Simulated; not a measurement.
# TiO (F-43m): notebook

Aim: see how the results for TiO move with the level of theory and the settings. Levels: HSE06, HSE03, HSEsol. Tasks: band structure.

Everything below comes from runs of the program. Logs are shortened: lines on timing, memory, paths and dates and some standing lists are left out, and cuts for length are marked.

### 1 The structure

Symmetry: F-43m, No. 216, cubic system. Conventional cell: a = 4.939 Å, b = 4.939 Å, c = 4.939 Å, α = 90.00°, β = 90.00°, γ = 90.00°. Ti (site symmetry -43m) is surrounded by 4 O at 2.14 Å. O (site symmetry -43m) has 4 Ti at 2.14 Å as nearest neighbours.

The cell comes from a database or a generator and needn't be the stable form of this composition.

### 2 Band structure, HSE06

input reads:

```
crystal:
  lattice:
    - [0.0, 2.46929163, 2.46929163]
    - [2.46929163, 0.0, 2.46929163]
    - [2.46929163, 2.46929163, 0.0]
  atoms:
    - { symbol: Ti, position: [0.0, 0.0, 0.0] }
    - { symbol: O, position: [0.25, 0.25, 0.25] }
hamiltonian:
  xc: hse06
  pseudopotentials: { kind: paw }
kpoints:
  mp_grid: { grid: [5, 5, 5] }
  band_path:
    path:
      - [[0.0, 0.0, 0.0], [0.5, 0.0, 0.5], [0.5, 0.25, 0.75], [0.375, 0.375, 0.75], [0.0, 0.0, 0.0], [0.5, 0.5, 0.5], [0.625, 0.25, 0.625], [0.5, 0.25, 0.75], [0.5, 0.5, 0.5], [0.375, 0.375, 0.75]]
      - [[0.625, 0.25, 0.625], [0.5, 0.0, 0.5]]
    npoints: 4
scf:
  occupations: { method: fermi_dirac, width: 0.05 }
  n_extra_bands: 6
output:
  forces: true
  stress: true
  eigenvalues: true
  fatbands: false
```

Potentials or basis: built-in PAW.

Log:

```text
Warning: output.stress: scf.convergence.dr2_threshold = 1e-7 eV (the SCF's general default) is looser than the 2e-10 eV advised for a printed stress (1e-10 eV for each atom of the cell: 2). What an SCF threshold leaves in a stress goes as its square root, and in the free energy as the threshold itself, and one threshold admits the most on a small cell: of the crystals measured, under no hybrid functional and no lock of the moments, on runs that ended without the residual-converged pass, on stresses that held no estimate of that error, the worst erred by over 100 MPa in a component at 1e-7 eV an atom and by under 5 at 1e-10. Set scf.convergence.dr2_threshold to 2e-10 eV or tighter. The threshold is an SCF's pass mark: one that does not reach it within its budget of iterations ends unconverged, or closes short of it on a stop that the run arms, and scf.convergence.dr2_threshold's page says what that costs each kind of run
Warning: output.stress: scf.exx.energy_threshold = 1e-6 eV is looser than the 2e-8 eV advised for a stress under a hybrid functional (1e-8 eV for each atom of the cell: 2). Every SCF of the exchange loop can meet its threshold on dr2 while the loop round them stops early: no threshold on dr2 bounds what that leaves in the stress. Set scf.exx.energy_threshold to 2e-8 eV or tighter. The threshold is the loop's pass mark: a loop that does not reach it within its budget of cycles ends unconverged, and scf.exx.energy_threshold's page has the law
scf.n_extra_bands = 6 over 9 filled bands (N_el = 18.0): the run solves 15 bands
GPUs: using 1 of 1 available (devices: 1).
Engine: dft, x86_64-unknown-linux-gnu
Pseudopotentials: kind: paw
Pseudopotential: Ti, paw, valence charge 12, recommended cutoff 420 eV (normal), Ti.paw
Pseudopotential: O, paw, valence charge 6, recommended cutoff 420 eV (normal), O.paw
Functional definition: HSE06
  parameter a = 0.25
  parameter omega = 0.11/bohr
  exchange = pbe_x - a*pbe_x_sr(omega) + a*exact_x_sr(omega)
  correlation = pbe_c
device memory: the entry about to start is reckoned to put 0.4 GiB on a device that reports 56.7 GiB free (of which the cap on the GPU budget leaves the run 18.0 GiB)
GPU FFT provider: cuFFT
GPU libraries: cuBLAS 13.8.2, cuFFT 12.4.0, cuSOLVER 12.3.4
Crystal: 2 atoms, lattice volume = 30.113 Å³
Basis set: ecut = 420 eV, 609 PW (Γ), exchange–correlation on 48×48×48 points (8 copies of the dense FFT grid, shifted against one another)
Bands: 15, of which v1, the nominal top of the filled ones, is band 9 counted from 1 (8 counted from 0)
Symmetry: 24 space group operations
Space group: F-43m (ITA 216), of the structure as read, at distance tolerance 3.1e-5 Å
k-points: 10 of 125 (time reversal used)
Non-local potential: Ti, projectors of the file, l = 0: 3, l = 1: 2, l = 2: 3, l = 3: 1
Non-local potential: O, projectors of the file, l = 0: 2, l = 1: 2, l = 2: 1
PAW form: soft (Blöchl's): semilocal exchange-correlation on the pseudo side does not see the compensation charge
PAW frozen core: Ti, regenerated for the run's functional, and the local potential with it (the file was generated under x = pbe(κ = 0.804, μ = 0.2195149727645171), c = pbe(β = 0.06672455060314922))
PAW frozen core: O, regenerated for the run's functional, and the local potential with it (the file was generated under x = pbe(κ = 0.804, μ = 0.2195149727645171), c = pbe(β = 0.06672455060314922))
PAW one-centre angular grid: Ti, 590 points (default); XC on 64 Gauss nodes
PAW one-centre angular grid: O, 110 points (default); XC on 96 Gauss nodes
Initial density: superposition of atomic densities (neutral atoms: chi_scale 0, normalization atom), corrected by the library's trained network
[... 79 lines left out ...]
Exchange kernel: α = 0.2500, screened, ω = 0.2079 Å⁻¹, Wigner–Seitz truncation, v(0) = 1036.6471 eV·Å³, q-mesh 5×5×5, nearest image of the exchange supercell L = 17.46 Å, pair-density grid 15×15×15, without the augmentation charges, whose exchange is taken in its separable form by FFT convolution over the k-point mesh (sized by the pseudopotential files, 20×20×20 at the most), smooth part of the exact exchange by density-matrix convolution in up to 1.22 GiB of GPU memory as planned if the GPU has room (build and FFT work areas not counted)
Frozen-core exchange: fock
SCF iter   1: F=—  HF=-3067.395258 eV  |F-HF|=—  |Δ(HF+E_count)|=         —  Δρ=7.35e-6  dr2=1.59e-8  ethr=3.71e-9  ⟨swp⟩=3.0  Hψ=376  notcnv=0
preconditioner: auto → none  [metal: Δε(μ)=0.101 eV  Ē_g=8.845 eV  σ=0.050 eV  W_gap=0.44  n_scr=8 (ndim 8)  ℏωp=19.1 eV  f_vac=0.001  D(μ)=2.14/eV (n_scr^D=14)]
SCF iter   2: F=-3067.395258 eV  HF=-3067.395258 eV  |F-HF|=6.65e-9  |Δ(HF+E_count)|=   7.24e-9  Δρ=5.61e-6  dr2=7.75e-9  ethr=5.80e-11  ⟨swp⟩=3.5  Hψ=288  notcnv=0
SCF 5 converged in 2 iterations: F = -3067.395258 eV  dr2 = 7.75e-9
  Residual-converged pass: ⟨swp⟩=2.9  Hψ=263  notcnv=0  max |occ|·‖R‖ = 2.4e-6 eV (tolerance 2.4e-6 eV)  dr2=7.83e-9  dr2_onsite=9.83e-10  max |Δocc| = 2.4e-11
hybrid outer 4: dexx = +9.086e-9 eV, tail = 1.76e-8 eV, Δε = 2.06e-4 eV (about 1.37e-4 eV left of the loop's levels), ΔF = 2.54e-17 eV/Å (tail 1.45e-3)
device memory: the entry about to start is reckoned to put 0.3 GiB on a device that reports 57.1 GiB free (of which the cap on the GPU budget leaves the run 18.0 GiB)
NSCF: frozen V_eff on 42 k-points, pencils in batches of 32, up to order 68
hybrid SCF converged: 4 outer / 27 inner (+7 warm-up), last move |dexx| = 9.09e-9 eV, tail = 1.76e-8 eV
Stability not checked: this state was not tested for a lower state beside it, because the functional holds exact exchange (a hybrid, or Hartree-Fock), whose exchange loop this test does not read (fock_operator; see scf.lower_state_search)
Free energy (F): -3067.395258 eV
Frozen-core exchange: fock
Harris-Foulkes:  -3067.395258 eV  (|F-HF|=6.65e-9)
Internal energy: -3067.378443 eV  (E = F + TS)
E sigma→0 (E₀):  -3067.386850 eV
Entropy (-TS):   -0.016815 eV (-8.408 meV/atom)
Fermi energy:    10.389712 eV
--- Per-component energies (eV) ---
  E_band       = -262.488033
  E_kinetic    = 440.466162
  E_local      = -1330.726612  (includes V_loc(G=0)·N_el)
  E_nonlocal   = 51.328902
  E_hartree    = 514.822548
  E_xc         = -136.342354
  E_vxc        = -170.363729  (∫ρ·V_xc dr)
  E_exx        = -57.911534  (= α·E_x^exact, valence–valence)
  E_paw        = -1177.320494  (= ΣΔE_a)
  E_vpaw       = -167.016362  (= ΣTr[D̂ρ^β])
  E_aug_tail   = 0.002477  (compensation charges beyond the density's cutoff)
  E_ewald      = -1371.498939
  E_core_change = -0.198598  (= ΣΔE_core)
  E_smearing   = -0.016815  (= −TS)
  E_closure    = 0.000000  (closes the sum)
  Σ components = -3067.395258   (vs F -3067.395258, Δ=4.55e-13)
--- Forces (eV/Å), atoms counted from 1 ---
  atom   1  Ti    -0.00000000     0.00000000     0.00000000
  atom   2  O      0.00000000    -0.00000000     0.00000000
  max |Σ_I F_I| component: 1.02e-16 eV/Å
--- Stress (GPa, compression-positive) ---
      -26.207455       0.000000      -0.000000
       -0.000000     -26.207455      -0.000000
       -0.000000      -0.000000     -26.207455
  P = ⅓ Tr σ = -26.2075 GPa (-262.075 kbar)
--- Band table (eV; the first three rows and the last of 10) ---
  k-point 0: bands = ["-53.3902", "-27.9059", "-27.9059", "-27.9059", "-12.5900", "2.9407", "2.9407", "2.9407", "8.6578", "11.1532", "11.1532", "12.9532", "12.9532", "12.9532", "23.3216"]
  k-point 1: bands = ["-53.3845", "-27.9668", "-27.9124", "-27.9124", "-12.4526", "2.5074", "3.0582", "3.0582", "10.0333", "10.9623", "10.9623", "12.4461", "12.9485", "12.9485", "20.0826"]
  k-point 2: bands = ["-53.3755", "-28.0629", "-27.9232", "-27.9232", "-12.2419", "2.2759", "3.2241", "3.2241", "10.1007", "11.1697", "11.1697", "12.4101", "12.4101", "13.9247", "17.0149"]
  k-point 9: bands = ["-53.3699", "-28.0452", "-27.9879", "-27.9492", "-12.1183", "2.4986", "3.1079", "3.5173", "8.7419", "10.4663", "11.5912", "11.9169", "12.6119", "16.3094", "18.6581"]
```

bands.tsv:

```text
# k_distance	band_0	band_1	band_2	band_3	band_4	band_5	band_6	band_7	band_8	band_9	band_10	band_11	band_12	band_13	band_14
# fermi_ev = 10.389708
# lock_threshold_ev = 1e-6
[... 55 lines left out ...]
7.717105	-63.758752	-38.443085	-38.383065	-38.336767	-22.489072	-7.978414	-7.111009	-6.874639	-1.893744	0.515927	0.785838	1.715933	1.968498	6.541761	7.957622
7.829558	-63.758457	-38.455161	-38.370608	-38.341278	-22.482327	-8.119553	-6.969332	-6.836197	-1.942732	0.460943	0.954092	1.700339	1.834062	6.164686	8.421576
7.942012	-63.758352	-38.465140	-38.358846	-38.344764	-22.479602	-8.236784	-6.865590	-6.806910	-1.943621	0.511754	1.115614	1.605942	1.701399	5.840269	8.516900
8.054465	-63.758324	-38.471595	-38.350642	-38.346961	-22.478883	-8.313919	-6.802853	-6.788232	-1.933809	0.644329	1.264476	1.455985	1.571803	5.621666	8.532832
8.166918	-63.758323	-38.473825	-38.347712	-38.347712	-22.478805	-8.340930	-6.781861	-6.781861	-1.929619	0.733723	1.363071	1.363071	1.479945	5.544710	8.535059
```

Wall time 90 s (1 × NVIDIA H100 80GB HBM3 with 2 threads of AMD EPYC 7R13 (Zen 3), shared host); peak memory 1.6 GiB.

Results:

| Quantity | Value |
| --- | --- |
| Free energy | -3067.3953 eV |
| Pressure | -26.2 GPa |
| Band gap along the path | none (metal or under the smearing width) |

Levels at the corners of the path, in eV from the Fermi level:
| point | band 7 | band 8 | band 9 | band 10 | band 11 | band 12 |
| --- | --- | --- | --- | --- | --- | --- |
| Γ | -7.45 | -7.45 | -1.73 | 0.76 | 0.76 | 2.56 |
| X | -6.78 | -6.78 | -1.93 | 0.73 | 1.36 | 1.36 |
| W | -7.32 | -6.80 | -1.98 | -0.03 | 1.32 | 1.35 |
| K | -7.11 | -6.87 | -1.89 | 0.52 | 0.79 | 1.72 |
| Γ | -7.45 | -7.45 | -1.73 | 0.76 | 0.76 | 2.56 |
| L | -7.14 | -7.14 | -0.49 | 0.95 | 0.95 | 1.79 |
| U | -7.11 | -6.87 | -1.89 | 0.52 | 0.79 | 1.72 |
| W | -7.32 | -6.80 | -1.98 | -0.03 | 1.32 | 1.35 |
| L | -7.14 | -7.14 | -0.49 | 0.95 | 0.95 | 1.79 |
| K | -7.11 | -6.87 | -1.89 | 0.52 | 0.79 | 1.72 |
| U | -7.11 | -6.87 | -1.89 | 0.52 | 0.79 | 1.72 |
| X | -6.78 | -6.78 | -1.93 | 0.73 | 1.36 | 1.36 |

Caveat: the k mesh is coarse (spacing up to 0.44 Å⁻¹), so the values aren't converged, least of all with exact exchange; so large a pressure means that the cell lies far from this level's equilibrium, or that cutoff or potentials fall short; the pressure holds a Pulay correction of +0.3 GPa for the finite cutoff; the PAW data sets come from PBE, with cores solved anew for the run's functional, which leaves a small shift of forces and pressure; the thresholds are loose for stress.

[end of part 1 of 3]
